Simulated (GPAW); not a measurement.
WC in GPAW: the effect of volume over the given one

WC:

```
W C
1.0
     1.66724   -2.15277    0.00000
     1.66724    2.15277    0.00000
     0.00000    0.00000    4.38008
W C
1 1
Direct
  0.50000 0.50000 0.50000
  0.00000 0.00000 0.00000
```

The cell was built by a generator and needn't be a form met in nature.

| Quantity | Value |
| --- | --- |
| Program | GPAW 26.7.0 |
| Functional | PBE |
| Potentials or basis | GPAW PAW data sets (gpaw-data 1.2.1) |
| Cutoff | 680 eV |
| Basis | pw |
| Occupations | fermi-dirac, width 0.05 eV |
| Spin | no spin polarisation |
| Task of each run | phonons |

The series moves volume over the given one from these settings.

```tsv
volume over the given one	energy per atom (eV/atom)	lowest frequency (cm^-1)	pressure (GPa)
1	-7.673	-424.3	-32.57
0.95	-7.812	-421.7	-28.32
0.9	-7.93	-408.5	-22
0.85	-8.013	-385.6	-13.2
0.8	?	?	?
1.05	-7.513	-428.9	-35.63
```

Q: What does the run at 0.8 give?

A: Energy per atom (eV/atom) -8.047; lowest frequency (cm^-1) -347.7; pressure (GPa) -0.8353.

Worked out: A parabola through the other rows of the energy per atom, of slope 0.977 eV/atom per unit of volume over the given one there, extrapolates to -8.07 eV/atom, against the run's -8.05. A parabola through the other rows of the lowest frequency, of slope -598 cm^-1 per unit of volume over the given one there, extrapolates to -360 cm^-1, against the run's -348. A parabola through the other rows of the pressure, of slope -227 GPa per unit of volume over the given one there, extrapolates to -2.94 GPa, against the run's -0.84.

Time and hardware: the GPAW run behind this (2 atoms in its input) needed 17 min (wall time) on one thread of Arm Neoverse V2. The host was shared, so the time is rough.
